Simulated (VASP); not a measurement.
The system is Ta2Bi2O.

```xyz
5
Lattice="-1.7984 1.7984 7.6601 1.7984 -1.7984 7.6601 1.7984 1.7984 -7.6601" Properties=species:S:1:pos:R:3 pbc="T T T"
Ta    0.0000    1.7984    3.8300
Ta    1.7984    0.0000    3.8300
Bi    0.0000    0.0000    5.7216
Bi    0.0000    0.0000    9.5986
O     0.0000    0.0000    0.0000
```

The cell was built by a generator and needn't be a form met in nature.

```yaml
Program: VASP 6.6.1
Task: relaxation of cell and atoms
Functional: PBE
Potentials_or_basis: VASP PAW PBE potentials, release 64 (Ta_pv, Bi_d, O)
Cutoff: 520 eV
k_mesh: 5 × 5 × 5
Occupations: gaussian, width 0.15 eV
Spin: no spin polarisation
```

At the start: pressure 42.7 GPa; volume 19.82 Å³/atom.

Task: How do energy, volume and symmetry change on relaxing?

Result: Over 18 steps the energy falls by 1140.1 meV/atom and the volume is 22.62 Å³/atom (+14.1 %); space group I4/mmm (No. 139, to 0.05 Å).

The path:
```tsv
step	energy change (eV)	largest force (eV/Å)	pressure (GPa)	volume (Å³)
1	0.0000	9.8826	42.67	99.10
2	39.2770	0.8161	-13.62	195.49
3	3.4383	0.9805	-15.93	161.40
4	-4.3128	0.1953	-10.33	140.38
5	-4.8172	1.8168	-1.39	124.90
6	-4.8290	1.4672	-3.21	126.97
7	-4.8299	1.6012	-3.09	126.37
8	-5.2345	1.4460	-1.51	120.52
9	-5.3959	1.0110	4.74	110.13
10	-5.4537	1.2318	2.06	113.80
11	-5.6483	0.2833	-1.33	115.45
12	-5.6587	0.0343	-2.02	115.88
13	-5.6819	0.4457	1.10	111.04
14	-5.6960	0.1738	0.03	112.77
15	-5.6960	0.1602	-0.09	112.92
16	-5.6959	0.1595	-0.10	113.00
17	-5.6998	0.0304	-0.32	113.07
18	-5.7003	0.0130	-0.32	113.10
```

Final structure:
```yaml
crystal:
  lattice:
    - [-1.83343, 1.83343, 8.41153]
    - [1.83343, -1.83343, 8.41153]
    - [1.83343, 1.83343, -8.41153]
  atoms:
    - { symbol: Ta, position: [0.75000, 0.25000, 0.50000] }
    - { symbol: Ta, position: [0.25000, 0.75000, 0.50000] }
    - { symbol: Bi, position: [0.40648, 0.40648, 0.00000] }
    - { symbol: Bi, position: [0.59352, 0.59352, 0.00000] }
    - { symbol: O, position: [0.00000, 0.00000, 0.00000] }
```

Caveat: the k mesh is coarse (spacing up to 0.49 Å⁻¹), so the values aren't converged; the relaxation stopped at a loose force limit of 0.08 eV/Å, so its end isn't a converged minimum.

The PBE cell relaxation behind this (5 atoms in its input) took 41 min (wall time) on one MPI rank of Intel Xeon Platinum 8488C (Sapphire Rapids). The command was `mpirun -np 1 vasp_std > vasp.out`. The host was shared with other jobs.
